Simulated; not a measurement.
Level of theory: DFT PBE, scalar-relativistic, plane waves, PAW. Settings: cutoff 420 eV, Γ-centred meshes spaced at most about 0.3 Å⁻¹, and about 0.25 Å⁻¹ or finer for metals (2π included), Gaussian smearing. No spin polarisation.

Each guess is relaxed in cell and atoms at zero pressure, on a coarse mesh first where it starts far from rest and then on a converged one. The steps can't lower the symmetry of the start, but it can rise. Energies are static (0 K, no zero-point motion).

Two unrelaxed guesses for In2GeO2:

A.

```yaml
crystal:
  lattice:
    - [-2.81762, 2.81762, 3.32025]
    - [2.81762, -2.81762, 3.32025]
    - [2.81762, 2.81762, -3.32025]
  atoms:
    - { symbol: In, position: [0.50000, 0.00000, 0.50000] }
    - { symbol: In, position: [0.00000, 0.50000, 0.50000] }
    - { symbol: Ge, position: [0.50000, 0.50000, 0.00000] }
    - { symbol: O, position: [0.75000, 0.25000, 0.50000] }
    - { symbol: O, position: [0.25000, 0.75000, 0.50000] }
```

B.

```yaml
crystal:
  lattice:
    - [-2.11230, 2.11230, 4.98120]
    - [2.11230, -2.11230, 4.98120]
    - [2.11230, 2.11230, -4.98120]
  atoms:
    - { symbol: In, position: [0.37500, 0.37500, 0.00000] }
    - { symbol: In, position: [0.62500, 0.62500, 0.00000] }
    - { symbol: Ge, position: [0.00000, 0.00000, 0.00000] }
    - { symbol: O, position: [0.75000, 0.25000, 0.50000] }
    - { symbol: O, position: [0.25000, 0.75000, 0.50000] }
```

Question: Where do they end, and which end is lower?

Answer: B ends lower, by 0.49 eV/atom. A: I4/mmm at 21.1 Å³/atom → I4/mmm at 25.7 Å³/atom; B: I4/mmm at 17.8 Å³/atom → I4/mmm at 17.5 Å³/atom. The shortest distance is 2.03 Å (In–O) in the end of A and 2.21 Å (In–O) in the end of B. End of A. Conventional cell: a = 5.624 Å, c = 8.138 Å. Around In lie 2 O at 2.03 Å and 2 Ge at 2.81 Å; Ge is surrounded by 4 In at 2.81 Å and 8 O at 3.47 Å; around O lie 2 In at 2.03 Å and 4 Ge at 3.47 Å. End of B. Conventional cell: a = 3.827 Å, c = 11.930 Å. In has 4 O at 2.21 Å and 4 Ge at 3.30 Å; Ge is surrounded by 8 In at 3.30 Å and 8 O at 3.54 Å; around O lie 4 In at 2.21 Å, 4 O at 2.71 Å and 4 Ge at 3.54 Å.

Ends held by symmetry can be saddle points. Neither end is the lowest form computed: that has space group P3m1 (No. 156) and lies 50 meV/atom below the better end. Some candidate types were left out of the draw beforehand, so a known form may be missing.
